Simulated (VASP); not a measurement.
Write the native input for VASP 6.6.1 that does the following.

```
Task                    : density of states
Functional              : PBE
Potentials or basis     : VASP PAW PBE potentials, release 64 (Sn_d, Ge_d)
Cutoff                  : 520 eV
k mesh                  : 12 × 12 × 1
Occupations             : gaussian, width 0.1 eV
Spin                    : no spin polarisation
Dipole correction       : yes
k mesh for the DOS      : 18 × 18 × 1
Occupations for the DOS : tetrahedron
Further INCAR settings  : ALGO = Fast; EDIFF = 1e-06; NBANDS = 21
```

Sheet: SnGe, a sheet with vacuum.

```
CELL_PARAMETERS angstrom
4.46983 0.00000 0.00000
-2.23492 3.87099 0.00000
0.00000 0.00000 23.80000
ATOMIC_POSITIONS crystal
Sn 0.33333 0.66667 0.29412
Ge 0.00000 0.00000 0.29412
```

The cell was built by a generator and needn't be a form met in nature.

The input as run:

POSCAR

```
SnGe
1.0
    4.4698314610      0.0000000000      0.0000000000
   -2.2349157305      3.8709875959      0.0000000000
    0.0000000000      0.0000000000     23.8000000000
Sn Ge
1 1
Direct
    0.3333333333      0.6666666667      0.2941176471
    0.0000000000      0.0000000000      0.2941176471
```

INCAR.step1

```
SYSTEM = SnGe
ALGO = Fast
DIPOL = 0.5 0.5 0.294
EDIFF = 1E-6
ENCUT = 520
GGA = PE
IDIPOL = 3
ISIF = 2
ISMEAR = 0
LASPH = .True.
LCHARG = .True.
LDIPOL = .True.
LREAL = .False.
LWAVE = .False.
NBANDS = 21
NELM = 100
PREC = Accurate
SIGMA = 0.1
```

KPOINTS.step1

```
k-points
0
Gamma
  12 12 1
  0 0 0
```

INCAR.step2

```
SYSTEM = SnGe
ALGO = Fast
DIPOL = 0.5 0.5 0.294
EDIFF = 1E-6
ENCUT = 520
GGA = PE
ICHARG = 11
IDIPOL = 3
ISIF = 2
ISMEAR = -5
LASPH = .True.
LCHARG = .False.
LDIPOL = .True.
LORBIT = 11
LREAL = .False.
LWAVE = .False.
NBANDS = 21
NEDOS = 2001
NELM = 100
PREC = Accurate
SIGMA = 0.1
```

KPOINTS.step2

```
k-points
0
Gamma
  18 18 1
  0 0 0
```

Potentials or basis: VASP PAW PBE potentials, release 64 (Sn_d, Ge_d).

Run with:

```console
$ cat potpaw_PBE.64/Sn_d/POTCAR potpaw_PBE.64/Ge_d/POTCAR > POTCAR
$ cp INCAR.step1 INCAR
$ cp KPOINTS.step1 KPOINTS
$ mpirun -np 1 vasp_std > vasp.out
$ cp INCAR.step2 INCAR
$ cp KPOINTS.step2 KPOINTS
$ mpirun -np 1 vasp_std > vasp.out
```

It gave:

| Item | Value |
| --- | --- |
| Valence electrons inside the program's atomic spheres | Sn 12.29; Ge 12.30 |

Run time: 6 min on 1 thread of Intel(R) Xeon(R) 6975P-C (Granite Rapids), on a shared host, peak memory 0.68 GiB.
